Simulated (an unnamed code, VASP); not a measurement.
# C: VASP beside the unnamed code

```
C
1.0
    -1.47592    1.47592    1.83093
     1.47592   -1.47592    1.83093
     1.47592    1.47592   -1.83093
C
3
Direct
  0.50000 0.00000 0.50000
  0.00000 0.50000 0.50000
  0.00000 0.00000 0.00000
```

Alike in both runs: task relaxation of cell and atoms; functional PBE; k mesh 8 × 8 × 8; occupations gaussian, width 0.1 eV; no spin polarisation.

|  | VASP | unnamed code |
| --- | --- | --- |
| version | VASP 6.6.1 | unnamed code |
| potentials or method | VASP PAW PBE potentials, release 64 (C) | scalar-relativistic, plane waves, PAW |
| plane-wave cutoff (eV) | 600 | 420 |
| valence electrons in the cell | 12 | 12 |

|  | VASP | unnamed code | unnamed code less VASP |
| --- | --- | --- | --- |
| gap on the k mesh at the Fermi level, each at its own relaxed structure (eV) | none | none | - |
| relaxed volume (Å³/atom) | 6.43 | 6.42 | -0.012 |
| relaxed cell length with the largest relative difference (Å) | 2.966 | 2.964 | -0.0021 |
| energy change over the relaxation (meV/atom) | -195 | -194 | +0.6 |

A gap of «none» marks a metal or a gap that the smearing closes.

Caveats: the k mesh is coarse (spacing up to 0.38 Å⁻¹), so the values aren't converged; the volume moved by over 15 % (VASP).

How long it took:

|  | VASP | unnamed code |
| --- | --- | --- |
| wall time | not given | 12 s |
| run on | 1 core | 1 thread |
| processor | Intel Xeon Platinum 8488C (Sapphire Rapids) | Arm Neoverse N1 |
| launch command | `mpirun -np 1 vasp_std > vasp.out` | `dft run input.yaml --threads 1 --pin off --max-ram 2560MiB --backend cpu --events-out ev --progress --plain --runs-dir out` |

Each run was timed once on a shared host, so it is rough. The unnamed code's time covers its whole relaxation, of 8 steps. The unnamed code was a development build.
